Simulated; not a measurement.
**Sc3InB and its competing phases**

These are results of an electronic-structure code, DFT PBE, scalar-relativistic, plane waves, PAW, not measurements. All cells share a 420 eV cutoff and Γ-centred k meshes spaced about 0.3 Å⁻¹ or finer (0.25 for metals, 2π included). Spin is collinear in cells that carry moments; the others ran without spin or lost their moments.

The zero of energy is the elements' standard structures at the same level; no fitted shifts are applied.

These are static total energies at zero pressure. Another magnetic order may lie lower.

The competitors are the elements and 10 reference phases of this chemical system (from databases or known types, among them In3B, InB, Sc2In, Sc3In, Sc3InB, ScB12, ScB2, ScIn), relaxed at the same level; other known phases may be missing.

The candidate was reached from: random cell.

Space group Pm-3m (No. 221). a = 4.688 Å, b = 4.688 Å, c = 4.688 Å, α = 90.00°, β = 90.00°, γ = 90.00°
```json
{"atom": "Sc", "site": "3c", "symmetry": "4/mm.m", "x": "0.0000", "y": "0.5000", "z": "0.5000"}
{"atom": "In", "site": "1a", "symmetry": "m-3m", "x": "0.0000", "y": "0.0000", "z": "0.0000"}
{"atom": "B", "site": "1b", "symmetry": "m-3m", "x": "0.5000", "y": "0.5000", "z": "0.5000"}
```

Q: Into what would it decompose?

A: Its formation energy is -0.406 eV/atom. The lowest competing mixture at this composition is this:

```json
{"phase": "ScB2", "space group": "P6/mmm (No. 191)", "source": "Materials Project", "share of atoms": "0.3000", "ΔE_f (eV/atom)": "-0.843"}
{"phase": "Sc3In", "space group": "P6_3/mmc (No. 194)", "source": "Materials Project", "share of atoms": "0.4000", "ΔE_f (eV/atom)": "-0.302"}
{"phase": "Sc2In", "space group": "P6_3/mmc (No. 194)", "source": "Materials Project", "share of atoms": "0.3000", "ΔE_f (eV/atom)": "-0.383"}
```

The mixture lies at -0.489 eV/atom, and the candidate lies 83 meV/atom above it (82 meV/atom from unrounded values). The same end was reached from a cell as deposited in COD. It is metastable at best. Phonons aren't part of this comparison. It has the antiperovskite type.
